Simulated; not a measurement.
The calculation used DFT PBE, scalar-relativistic, plane waves, PAW. Settings: cutoff 420 eV, Γ-centred meshes spaced at most about 0.3 Å⁻¹, and about 0.25 Å⁻¹ or finer for metals (2π included), Gaussian smearing. No spin polarisation.

All energies are static (0 K, no zero-point motion).

Two relaxed structures of Sr₂SnO₃:

A.

```yaml
crystal:
  lattice:
    - [4.79018, 0.00000, 0.00000]
    - [0.00000, 4.79018, 0.00000]
    - [0.00000, 0.00000, 5.10241]
  atoms:
    - { symbol: Sr, position: [0.50000, 0.00000, 0.46020] }
    - { symbol: Sr, position: [0.00000, 0.50000, 0.46020] }
    - { symbol: Sn, position: [0.50000, 0.50000, 0.93023] }
    - { symbol: O, position: [0.50000, 0.00000, 0.97853] }
    - { symbol: O, position: [0.00000, 0.50000, 0.97853] }
    - { symbol: O, position: [0.00000, 0.00000, 0.47539] }
```

B.

```yaml
crystal:
  lattice:
    - [6.48189, 0.00000, 0.00000]
    - [-3.24094, 5.61348, 0.00000]
    - [0.00000, 0.00000, 3.27750]
  atoms:
    - { symbol: Sr, position: [0.33333, 0.66667, 0.50000] }
    - { symbol: Sr, position: [0.66667, 0.33333, 0.50000] }
    - { symbol: Sn, position: [0.00000, 0.00000, 0.50000] }
    - { symbol: O, position: [0.00000, 0.50000, 0.00000] }
    - { symbol: O, position: [0.50000, 0.00000, 0.00000] }
    - { symbol: O, position: [0.50000, 0.50000, 0.00000] }
```

Task: Which would you expect to be lower, and how large is the difference?

Result: B is lower, by 68 meV/atom. A has space group P4mm (No. 99), 19.5 Å³/atom and no gap on its mesh; B has space group P6/mmm (No. 191), 19.9 Å³/atom and no gap. Counting O atoms around Sn and Sr (those within 1.25 times the shortest such distance or 1.15 times the sum of covalent radii; the shortest distance is added where it is long for a bond), A has Sr 4, Sn 4 and B has Sr 6, Sn 12 from 3.6 Å. In A, Sr is surrounded by 3 O at 2.40–2.46 Å, 1 O at 2.64 Å, 4 Sr at 3.39 Å, 2 Sn at 3.39 Å and 2 Sn at 3.61 Å; Sn has 4 O at 2.41 Å, 4 Sr at 3.39 Å and 4 Sr at 3.61 Å; O on a site of symmetry 2mm is surrounded by 2 Sn at 2.41 Å, 1 Sr at 2.46 Å and 1 Sr at 2.64 Å; 1 more site not described. In B, Sr has 6 O at 2.49 Å, 2 Sr at 3.28 Å, 3 Sn at 3.74 Å and 3 Sr at 3.74 Å; Sn has 2 Sn at 3.28 Å, 12 O at 3.63 Å and 6 Sr at 3.74 Å; O is surrounded by 4 Sr at 2.49 Å, 6 O at 3.24–3.28 Å and 4 Sn at 3.63 Å. Both come from invented guesses.

Cells relaxed within their symmetry can be saddle points.
